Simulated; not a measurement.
Below is a relaxed structure of Ti₃NO₂. The cell was found from a structure generator's guess, not taken from experiment.

These are results of DFT PBE, scalar-relativistic, plane waves, PAW, not measurements. Cutoff 420 eV, Γ-centred mesh, Gaussian smearing, no spin polarisation.

```
Ti N O
1.0
     5.22883    0.00000    0.00000
     0.00000    2.96799    0.00000
    -0.18281    0.00000    7.59903
Ti N O
6 2 4
Direct
  0.08357 0.75000 0.34890
  0.57285 0.25000 0.35338
  0.21300 0.25000 0.00684
  0.78700 0.75000 0.99316
  0.91643 0.25000 0.65110
  0.42715 0.75000 0.64662
  0.24569 0.25000 0.50325
  0.75431 0.75000 0.49675
  0.89324 0.25000 0.17948
  0.42261 0.75000 0.15940
  0.10676 0.75000 0.82052
  0.57739 0.25000 0.84060
```

Energies over the elements count from the elements' standard structures at the same level (N₂, O₂ as molecules), with no fitted energy shifts.

Task: Find its symmetry and describe it.

Result: P2_1/m (No. 11), with N and O ordered on rock salt sites. Conventional cell: a = 5.229 Å, b = 2.968 Å, c = 7.601 Å, β = 91.4°. Ti on its first site is surrounded by 3 N at 2.06–2.08 Å, 3 O at 2.19–2.31 Å and 9 Ti at 2.86–3.06 Å; Ti on its second site has 3 N at 2.06–2.08 Å, 3 O at 2.16–2.22 Å and 7 Ti at 2.80–2.97 Å; N has 6 Ti at 2.06–2.08 Å; around O on its first site lie 6 Ti at 2.12–2.19 Å; 2 more sites not described.

Task: How far does it lie from the elements in energy?

Result: −2.17 eV/atom. Whether it is stable depends on the other phases of the system, which aren't compared here.

Task: Is it a metal?

Result: Yes, bands cross the Fermi level on the 8×12×6 mesh.

The last run used an 8×12×6 mesh (in the run's order of axes) for its 12-atom cell and Gaussian smearing of 0.10 eV. This cell was reached by moving the atoms of another relaxed cell at random and relaxing again, last within the group found; it had no such test of its own.

Wall time of the runs with 12 atoms in the input, where recorded: PBE single point (3 runs), 6.3 to 31 s each; PBE cell relaxation, 3.6 min. They ran on one thread of Intel Xeon 6975P-C (Granite Rapids). Launch command: `dft run input.yaml --threads 1 --pin off --max-ram 2560MiB --backend cpu --events-out ev --progress --plain --runs-dir out`. The times give a sense of scale, and aren't a controlled comparison. The hosts were shared, so the times are rough. The program was a development build.
